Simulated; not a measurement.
## K₂PI: reading a single point

```
CELL_PARAMETERS angstrom
5.41996 4.30378 0.00000
5.41996 -4.30378 0.00000
0.00000 0.00000 -6.52057
ATOMIC_POSITIONS crystal
K 0.68220 0.97440 0.76000
K 0.31780 0.02560 0.26000
K 0.97440 0.68220 0.24000
K 0.02560 0.31780 0.74000
I 0.50230 0.50230 0.00000
I 0.49770 0.49770 0.50000
P 0.23700 0.76300 0.75000
P 0.76300 0.23700 0.25000
```

The numbers come from plane-wave PAW DFT: r2SCAN, no spin polarisation, 500 eV, 4×4×4 Γ-centred k points, methfessel-paxton occupations (width 0.0724 eV). Nothing was relaxed.

Electronic structure: The gap is 0.76 eV, indirect (the least direct gap found is 0.78 eV).
Contacts: I–P at 2.79 Å: least valence density 0.35 e/Å³ and ELF 0.56 there. I–I at 3.26 Å: least valence density 0.18 e/Å³ and ELF 0.13 there, a closed-shell (ionic or weak) contact. K–P at 3.70 Å: least valence density 0.05 e/Å³ and ELF 0.05 there, a closed-shell (ionic or weak) contact. Both are smooth PAW fields, read partly inside the augmentation spheres.
Formation energy: -0.31 eV an atom against the elements' usual phases (free molecules for gases, crystals otherwise, with no correction for O₂ or N₂), so it is bound against them; other compounds may still compete. Relaxing would lower it.
Band edges: Within 0.7 eV of the edges, the states project mainly on P p (70 %) and I p (21 %) below the gap and on K s (35 %), P p (28 %) and I p (19 %) above it.
Forces: The largest is on P7 (and as large on other atoms): 0.73 eV/Å, components (0.00, -0.73, 0.00). It makes 144° with the line to a nearest neighbour, I6 at 2.79 Å, pointing away from it.

Origin: a known structure type with other elements, at an estimated volume, so it need not be a known compound. Caveats: no spin-orbit coupling, which can shift this gap by tenths of an eV.

The run behind this (8 atoms in its input) took 2.7 min (wall time) on one thread (processor not recorded). The program was a development build.
